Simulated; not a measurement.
This guess for TaSeS is about to be relaxed.

```
Ta Se S
1.0
     3.43333    0.00000    0.00000
    -1.71666    2.97335    0.00000
     0.00000    0.00000   12.54026
Ta Se S
2 2 2
Direct
  0.00000 0.00000 0.11988
  0.00000 0.00000 0.61988
  0.66667 0.33333 0.25599
  0.33333 0.66667 0.75599
  0.33333 0.66667 0.00000
  0.66667 0.33333 0.50000
```

Theory: DFT PBE+D3(BJ), scalar-relativistic, plane waves, PAW. Cutoff 420 eV, Gaussian smearing, Γ-centred meshes. Cell and atoms relax first on a coarse mesh and then on a finer one. In between, the cell is made exact in the group found at 0.06 Å. In metals the finer mesh still leaves noise of several meV/atom or more. The steps can't lower the symmetry of their start. No spin polarisation in the relaxation; trial moments died out in a coarse test.

A guess keeps its type if space group and coordination stay and the shape of the cell changes little (axis ratios within about 15 %, angles within 6°); the volume may change.

Problem. Does this structure survive the relaxation?

Solution. It keeps its type. The symmetry stays P6_3mc (No. 186). The volume per atom grows by 1.7 %, from 21.3 to 21.7 Å³. The shortest distance goes from 2.49 Å (Ta–S) to 2.47 Å (Ta–S). The ratio c/a of the conventional cell changes by a factor of 1.06. Counting neighbours within 15 % of an atom's shortest distance, the start has S 3, Se 3, Ta 6 and the end S 3, Se 3, Ta 6.

The last run used a 12×12×4 mesh (in the run's order of axes) for its 6-atom cell and Gaussian smearing of 0.10 eV. These runs have no spin–orbit coupling, which can matter for Ta. Symmetry constrained the relaxation, so the result can be a saddle point.

Wall time of the runs with 6 atoms in the input, where recorded: PBE+D3(BJ) single point (3 runs), 12 to 49 s each; PBE+D3(BJ) cell relaxation (2 runs), 61 s to 4.9 min each. They ran on one thread of Intel Xeon at 2.5 GHz (Skylake/Cascade Lake). Launch command: `dft run input.yaml --threads 1 --pin off --max-ram 2560MiB --backend cpu --events-out ev --progress --plain --runs-dir out`. Each time covers all that its run computed. The hosts were shared with other jobs. The program was a development build.
